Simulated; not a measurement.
Theory: DFT PBE, scalar-relativistic, plane waves, PAW. Settings: cutoff 420 eV, Γ-centred meshes spaced at most about 0.3 Å⁻¹, and about 0.25 Å⁻¹ or finer for metals (2π included), Gaussian smearing. No spin polarisation.

These are static total energies at zero pressure.

Two relaxed structures of Li₂Si₂Au₃:

A.

```
Li Si Au
1.0
     5.17290    0.00000    0.00000
     0.00000    4.17485    0.00000
    -1.46685    0.00000    5.32978
Li Si Au
2 2 3
Direct
  0.50000 0.00000 0.00000
  0.50000 0.00000 0.50000
  0.75596 0.50000 0.30000
  0.24404 0.50000 0.70000
  0.24860 0.50000 0.17698
  0.00000 0.00000 0.50000
  0.75140 0.50000 0.82302
```

B.

```
Li Si Au
1.0
     5.15045   -2.15684    0.00000
     5.15045    2.15684    0.00000
    -1.99529    0.00000    5.56645
Li Si Au
2 2 3
Direct
  0.61740 0.61740 0.82407
  0.38260 0.38260 0.17593
  0.09959 0.09959 0.17381
  0.90041 0.90041 0.82619
  0.29847 0.29847 0.68065
  0.70153 0.70153 0.31935
  0.00000 0.00000 0.50000
```

Question: Which would you expect to be lower, and how large is the difference?

Answer: B is lower, by 35 meV/atom. A has space group P2/m (No. 10), 16.4 Å³/atom and no gap on its mesh; B has space group C2/m (No. 12), 17.7 Å³/atom and no gap. Counting Au or Li atoms around Si (for each partner element, those within 1.25 times its shortest distance or 1.15 times the sum of covalent radii, where it is the nearest in units of that sum or under 1.3; a plus sign parts groups by distance over the sum of covalent radii), A has Si 10 and B has Si 3+6. B holds Si–Si pairs (shortest 2.36 Å); in A the shortest Si–Si distance is 2.88 Å. The lower one is the more open, so pressure narrows the difference. In A, around Li on its first site lie 2 Li at 2.76 Å, 4 Au at 2.77 Å, 4 Si at 2.77 Å and 2 Au at 3.25 Å; Si has 4 Au at 2.53–2.63 Å, 4 Li at 2.77–2.85 Å, 2 Au at 2.81–2.90 Å and 1 Si at 2.88 Å; Au on a site of symmetry m is surrounded by 2 Si at 2.53–2.63 Å, 4 Li at 2.77–2.83 Å, 1 Au at 2.79 Å, 2 Si at 2.81–2.90 Å and 2 Au at 3.23 Å; 2 more sites not described. In B, Li has 3 Au at 2.76–2.87 Å, 5 Si at 2.91–3.11 Å and 3 Au at 3.10–3.15 Å; Si is surrounded by 1 Si at 2.36 Å, 3 Au at 2.43–2.47 Å, 5 Li at 2.91–3.11 Å and 1 Au at 3.01 Å; around Au on a site of symmetry m lie 2 Si at 2.43 Å, 1 Li at 2.76 Å, 3 Au at 2.89–2.96 Å, 1 Si at 3.01 Å and 3 Li at 3.10–3.15 Å; 1 more site not described. Both come from invented guesses.

These runs have no spin–orbit coupling, which can matter for Au. Cells relaxed within their symmetry can be saddle points.
